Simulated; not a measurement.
The calculation used DFT PBE, scalar-relativistic, plane waves, PAW. All cells share a 420 eV cutoff and Γ-centred k meshes spaced about 0.3 Å⁻¹ or finer (0.25 for metals, 2π included). No spin polarisation in the final relaxations.

All energies are static (0 K, no zero-point motion). All come from trial cells, and lower structures may exist.

Task: Order these relaxed structures of ScAl2As3 by energy, lowest first, with the energy over the lowest of them.
A.

```
Sc Al As
1.0
    -1.88134    2.73423    5.67911
     1.88134   -2.73423    5.67911
     1.88134    2.73423   -5.67911
Sc Al As
1 2 3
Cartesian
  0.0000 0.0000 0.0000
  0.0000 0.0000 3.7972
  0.0000 0.0000 7.5611
  1.8813 0.0000 2.0044
  0.0000 2.7342 3.6747
  0.0000 2.7342 0.0000
```

B.

```
Sc Al As
1.0
    -2.04690    6.24826    2.95987
     2.04690   -6.24826    2.95987
     2.04690    6.24826   -2.95987
Sc Al As
1 2 3
Direct
  0.00086 0.00086 0.00000
  0.33241 0.00198 0.33043
  0.67156 0.00198 0.66957
  0.08712 0.26124 0.82588
  0.43536 0.26124 0.17412
  0.72269 0.22269 0.50000
```

C.

```
Sc Al As
1.0
     6.28996   -3.64334    0.00000
     6.28996    3.64334    0.00000
     0.00000    0.00000    6.57270
Sc Al As
2 4 6
Cartesian
  6.2900 2.4187 3.2041
  6.2900 -2.4187 6.4905
  4.1602 -1.1962 3.3129
  8.4198 -1.1962 3.3129
  8.4198 1.1962 0.0266
  4.1602 1.1962 0.0266
  8.5101 1.1400 2.4985
  4.0699 1.1400 2.4985
  6.2900 -2.2802 2.5906
  8.5101 -1.1400 5.7849
  4.0699 -1.1400 5.7849
  6.2900 2.2802 5.8769
```

D.

```
Sc Al As
1.0
     3.99517    0.00000    0.00000
    -1.99759    3.45992    0.00000
     0.00000    0.00000   10.10221
Sc Al As
1 2 3
Direct
  0.00000 0.00000 0.05988
  0.00000 0.00000 0.75228
  0.33333 0.66667 0.42377
  0.66667 0.33333 0.85925
  0.00000 0.00000 0.51071
  0.33333 0.66667 0.18411
```

Result: D (0 meV/atom), C (32 meV/atom), B (46 meV/atom), A (98 meV/atom). Forms: D P3m1; C Sc and Al ordered on wurtzite sites, Cmc2_1; B Sc and Al ordered on zinc blende sites, Imm2; A Sc and Al ordered on rock salt sites, Immm. Counting As atoms around Al and Sc (those within 1.25 times the shortest such distance or 1.15 times the sum of covalent radii; a plus sign parts nearer from farther groups): D has Sc 3+3, Al 4; C has Sc 4, Al 4; B has Sc 4, Al 4; A has Sc 6, Al 6.

The k mesh leaves some 4 meV/atom of noise in the energy of each metallic cell. With atoms moved at random, P3m1, Cmc2_1 and Imm2 came back. Without a clear test, and held by symmetry: Immm. Some structure types and database cells were kept out of the candidates from the start, so a known form may be missing.

Cost: 8 of the runs behind this (PBE cell relaxation; inputs of 6 to 12 atoms) needed 14 to 95 s of wall time each (median 63 s), on one thread of Intel Xeon 6975P-C (Granite Rapids). Launch command: `dft run input.yaml --threads 1 --pin off --max-ram 2560MiB --backend cpu --events-out ev --progress --plain --runs-dir out`. The hosts were shared with other jobs. The program was a development build.
